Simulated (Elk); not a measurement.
# CuO (Pm-3m) in Elk: reference runs, part 2 of 2

Elk 11.2.3 (patched build). The steps go on from the part before.

## 3. Single point, PBE (atoms moved at random, drawn with an rms of 0.05 Å)

Input file elk.in:

```
tasks
  0

xctype
  20

rgkmax
  10.0

gmaxvr
  20.0

lmaxapw
  10

lmaxo
  8

nrmtscf
  1.5

nxlo
  2

lorbcnd
  .true.

nempty
  8

epspot
  1e-06

epsengy
  1e-05

maxscl
  120

stype
  3

swidth
  0.001837466

tforce
  .true.

sppath
  './'

avec
  4.82362157215 0.00000000000 0.00000000000
  0.00000000000 4.82362157215 0.00000000000
  0.00000000000 0.00000000000 4.82362157215

atoms
  2
  'Cu.in'
  1
  0.0128940000 0.0027470000 -0.0036670000   0.000 0.000 0.000
  'O.in'
  1
  0.4837610000 0.5022690000 0.5003640000   0.000 0.000 0.000

ngridk
  10 10 10
```

Input file Cu.in:

```
 'Cu'                                       : spsymb
 'copper'                                   : spname
  -29.0000                                  : spzn
   115837.2717                              : spmass
  0.371391E-06    2.1800    42.9740    500    : rminsp, rmt, rmaxsp, nrmt
  10                                        : nstsp
   1   0   1   2.00000  T                   : nsp, lsp, ksp, occsp, spcore
   2   0   1   2.00000  T
   2   1   1   2.00000  T
   2   1   2   4.00000  T
   3   0   1   2.00000  T
   3   1   1   2.00000  F
   3   1   2   4.00000  F
   3   2   2   4.00000  F
   3   2   3   6.00000  F
   4   0   1   1.00000  F
   1                                        : apword
    0.1500   0  F                           : apwe0, apwdm, apwve
   0                                        : nlx
   5                                        : nlorb
   0   2                                    : lorbl, lorbord
    0.1500   0  F                           : lorbe0, lorbdm, lorbve
    0.1500   1  F
   1   2                                    : lorbl, lorbord
    0.1500   0  F                           : lorbe0, lorbdm, lorbve
    0.1500   1  F
   2   2                                    : lorbl, lorbord
    0.1500   0  F                           : lorbe0, lorbdm, lorbve
    0.1500   1  F
   1   2                                    : lorbl, lorbord
    0.1500   0  F                           : lorbe0, lorbdm, lorbve
   -2.6152   0  T
   2   2                                    : lorbl, lorbord
    0.1500   0  F                           : lorbe0, lorbdm, lorbve
   -0.1918   0  T
```

Input file O.in:

```
 'O'                                        : spsymb
 'oxygen'                                   : spname
  -8.00000                                  : spzn
   29165.12205                              : spmass
  0.707107E-06    1.6300    30.4661    300    : rminsp, rmt, rmaxsp, nrmt
   4                                        : nstsp
   1   0   1   2.00000  T                   : nsp, lsp, ksp, occsp, spcore
   2   0   1   2.00000  F
   2   1   1   2.00000  F
   2   1   2   2.00000  F
   1                                        : apword
    0.1500   0  F                           : apwe0, apwdm, apwve
   0                                        : nlx
   3                                        : nlorb
   0   2                                    : lorbl, lorbord
    0.1500   0  F                           : lorbe0, lorbdm, lorbve
    0.1500   1  F
   1   2                                    : lorbl, lorbord
    0.1500   0  F                           : lorbe0, lorbdm, lorbve
    0.1500   1  F
   0   2                                    : lorbl, lorbord
    0.1500   0  F                           : lorbe0, lorbdm, lorbve
   -0.8727   0  T
```

Potentials or basis: APW+lo converged.

On the command line:

```sh
$ OMP_NUM_THREADS=4 elk
```

INFO.OUT:

```text
┌─────────────────────────┐
│ Elk code version 11.2.3 │
└─────────────────────────┘

All units are atomic (Hartree, Bohr, etc.)

┌─────────────────────────────────────────────────┐
│ Ground-state run starting from atomic densities │
└─────────────────────────────────────────────────┘

Lattice vectors :
   4.823621572       0.000000000       0.000000000
   0.000000000       4.823621572       0.000000000
   0.000000000       0.000000000       4.823621572

Reciprocal lattice vectors :
   1.302586700       0.000000000       0.000000000
   0.000000000       1.302586700       0.000000000
   0.000000000       0.000000000       1.302586700

Unit cell volume      :    112.2327711
Brillouin zone volume :    2.210140683

Muffin-tin inner radius fraction :   0.1000000000E-01

Nuclei treated as point charges

Species : 1 (Cu)
 parameters loaded from : Cu.in
 name : copper
 nuclear charge    :   -29.00000000
 electronic charge :    29.00000000
 atomic mass :    115837.2717
 muffin-tin radius :    2.180000000
 number of radial points in muffin-tin :    749
 inner part over the whole radius :   0.9875836249E-02
 number on inner part of muffin-tin    :    533
 approximate nuclear radius :   0.7406004541E-04
 number of mesh points to nuclear radius :    268
[... 195 lines left out ...]
 total energy                :     -1730.2103031730
[... 9 lines left out ...]
Charges :
 core                        :    14.00000000
 valence                     :    23.00000000
 interstitial                :    2.144081607
 muffin-tins (core leakage)
  species : 1 (Cu)
   atom 1                    :    27.69496321     (  0.5381582807E-03)
  species : 2 (O)
   atom 1                    :    7.160955180     ( -0.8571883701E-06)
 total in muffin-tins        :    34.85591839
 total calculated charge     :    36.99957093
 total charge                :    37.00000000
 error                       :   0.4290691674E-03

RMS change in Kohn-Sham potential (target) :   0.1333161442E-06 (  0.1000000000E-05)
Absolute change in total energy (target)   :   0.9326294276E-05 (  0.1000000000E-04)

Convergence targets achieved

┌──────────────────┐
│ Loop number : 19 │
└──────────────────┘

Energies :
 Fermi                       :     0.31816050077803
 sum of occupied eigenvalues :     -981.85587157711
 electron kinetic            :      1758.6368245242
 core electron kinetic       :      1556.9676116264
 Coulomb                     :     -3412.6595685901
 Coulomb potential           :     -2641.5901647275
 nuclear-nuclear             :     -304.64803376276
 electron-nuclear            :     -3583.8288260072
 Madelung                    :     -2091.8644862263
 xc potential                :     -98.902531373794
 exchange                    :     -74.499353053179
 correlation                 :     -1.6873710343723
 electron entropic           :    -0.83540088363083E-03
 total energy                :     -1730.2103035543
[... 9 lines left out ...]
Charges :
 core                        :    14.00000000
 valence                     :    23.00000000
 interstitial                :    2.144081599
 muffin-tins (core leakage)
  species : 1 (Cu)
   atom 1                    :    27.69496320     (  0.5381582858E-03)
  species : 2 (O)
   atom 1                    :    7.160955206     ( -0.8571882693E-06)
 total in muffin-tins        :    34.85591840
 total calculated charge     :    36.99957093
 total charge                :    37.00000000
 error                       :   0.4290691733E-03

┌──────────────────────────────┐
│ Self-consistent loop stopped │
└──────────────────────────────┘

Warning : core states of species 1 leak from the muffin-tin :   0.5381582858E-03

Wrote STATE.OUT

Warning : forces can be off the total's slope at a low rgkmax or by a GGA

Forces :
 species :    1 (Cu)
  atom :    1
   Hellmann-Feynman          :     0.09652078    0.00159014   -0.01353225
   IBS                       :    -0.09975376   -0.00165773    0.01383795
   total force               :    -0.00323298   -0.00006758    0.00030570
   total magnitude           :     0.00324811
 species :    2 (O)
  atom :    1
   Hellmann-Feynman          :     0.02369045    0.00042499   -0.00322032
   IBS                       :    -0.02045747   -0.00035741    0.00291462
   total force               :     0.00323298    0.00006758   -0.00030570
   total magnitude           :     0.00324811
```

Hardware: 4 threads of Intel Xeon 6975P-C (Granite Rapids), shared host.

What came out:

```
Free energy                          : -47081.4209 eV
Largest force                        : 0.167 eV/Å
Band gap on the k mesh               : none (metal or under the smearing width)
Density of states at the Fermi level : 2.72 states/eV per cell
```

Forces in eV/Å, atoms in the order of the input:
```
Cu  -0.166 -0.003  0.016
O    0.166  0.003 -0.016
```

Levels at points of the mesh, in eV from the Fermi level:
| k point | band 9 | band 10 | band 11 | band 12 | band 13 | band 14 | band 15 | band 16 |
| --- | --- | --- | --- | --- | --- | --- | --- | --- |
| (0.00, 0.00, 0.00) | -2.04 | -1.74 | -1.65 | -1.65 | 1.22 | 16.05 | 16.15 | 20.95 |
| (0.50, 0.00, 0.00) | -1.67 | -1.20 | 0.44 | 0.45 | 6.92 | 8.66 | 17.77 | 18.46 |
| (0.00, 0.50, 0.00) | -1.66 | -1.22 | 0.41 | 0.47 | 6.94 | 8.63 | 17.80 | 18.44 |
| (0.50, 0.50, 0.00) | -2.26 | -2.25 | -1.23 | -0.99 | 5.52 | 12.08 | 12.11 | 17.93 |
| (0.00, 0.00, 0.50) | -1.66 | -1.22 | 0.41 | 0.47 | 6.94 | 8.63 | 17.80 | 18.44 |
| (0.50, 0.00, 0.50) | -2.26 | -2.25 | -1.23 | -0.99 | 5.52 | 12.08 | 12.11 | 17.93 |
| (0.00, 0.50, 0.50) | -2.24 | -2.24 | -1.24 | -1.00 | 5.55 | 12.09 | 12.09 | 17.92 |
| (0.50, 0.50, 0.50) | -1.20 | 0.35 | 0.35 | 0.37 | 7.07 | 7.10 | 7.11 | 14.30 |

Caveat: with lmaxo under 10 this program's forces and energies of distorted or low-symmetry cells aren't converged; an odd number of electrons without spin polarisation forces a metal; a magnetic or distorted state may lie lower; the run has no spin polarisation; semilocal functionals often make such compounds metallic where correlation or magnetic order opens a gap, which also shifts bond lengths; forces at this basis size can be off by some per cent; some core charge leaks from the spheres.
